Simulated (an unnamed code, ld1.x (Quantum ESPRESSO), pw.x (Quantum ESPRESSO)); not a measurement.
## Equation-of-state test of one PAW potential (V)

- Element: V
- Generator: ld1.x (Quantum ESPRESSO) 7.5
- Type: PAW
- Functional: PBE
- Relativity: scalar-relativistic
- Frozen core: [Ne] 3s2
- Valence charge: 11
- Reference configuration: 3p6 3d3.5 4s1.5 4p0
- Partial waves: 4s (bound): rcut 2.60, rcutus 2.95 bohr; 4s channel at 0.65 Ry: rcut 2.60, rcutus 2.95 bohr; 3p (bound): rcut 1.45, rcutus 1.65 bohr; 4p (bound, empty): rcut 1.45, rcutus 1.65 bohr; 3d (bound): rcut 1.05, rcutus 1.30 bohr; 3d channel at 1.1 Ry: rcut 1.05, rcutus 1.30 bohr
- Local potential: all-electron potential smoothed inside 1.05 bohr (lloc = -1)
- Core correction: Bessel-smoothed model core inside 1.00 bohr
- Augmentation charge: BESSEL, radius 1.10 bohr

Crystal test: fcc V in pw.x 7.5, no spin, 15³ k-points, Fermi–Dirac smearing 0.01 Ry, cutoffs 120/900 Ry. The lattice is a test structure that the element need not adopt, and mesh and smearing are coarse.

pw.x input:

```
&control
  calculation='scf', prefix='x', pseudo_dir='./', outdir='./tmp', tstress=.true., disk_io='low'
/
&system
  ibrav=0, nat=1, ntyp=1, ecutwfc=120, ecutrho=900, nbnd=13,
  occupations='smearing', smearing='fd', degauss=0.01
/
&electrons
  conv_thr=1e-09, mixing_beta=0.4, electron_maxstep=70
/
ATOMIC_SPECIES
V 1.0 V.UPF
CELL_PARAMETERS angstrom
  0.00000000 1.91151821 1.91151821
  1.91151821 0.00000000 1.91151821
  1.91151821 1.91151821 0.00000000
ATOMIC_POSITIONS crystal
V 0.0000 0.0000 0.0000
K_POINTS automatic
15 15 15 0 0 0
```

```bash
pw.x < V.scf.in > V.scf.out
```

Task: How does the run end?

Result: Failed (cdiaghg: S matrix not positive definite). The atomic test gives a lowest overlap eigenvalue of -0.47 in the p channel. The largest radius (2.95 bohr) exceeds half the bond length (2.55 bohr), so the spheres overlap, which is one possible source of error among others. The ghost test of this file was not conclusive. Its overlap operator is not positive definite. The log shows:

```
Message from routine setup:
     using ibrav=0 with symmetry is DISCOURAGED, use correct ibrav instead
     lattice parameter (alat)  =       5.1085  a.u.
     unit-cell volume          =      94.2675 (a.u.)^3
     number of electrons       =        11.00
     number of Kohn-Sham states=           13
     kinetic-energy cutoff     =     120.0000  Ry
     charge density cutoff     =     900.0000  Ry
     scf convergence threshold =      1.0E-09
     Exchange-correlation= SLA  PW   PBX  PBC
     number of k points=   120  Fermi-Dirac smearing, width (Ry)=  0.0100
     iteration #  1     ecut=   120.00 Ry     beta= 0.40
     Error in routine cdiaghg (36):
     S matrix not positive definite
```
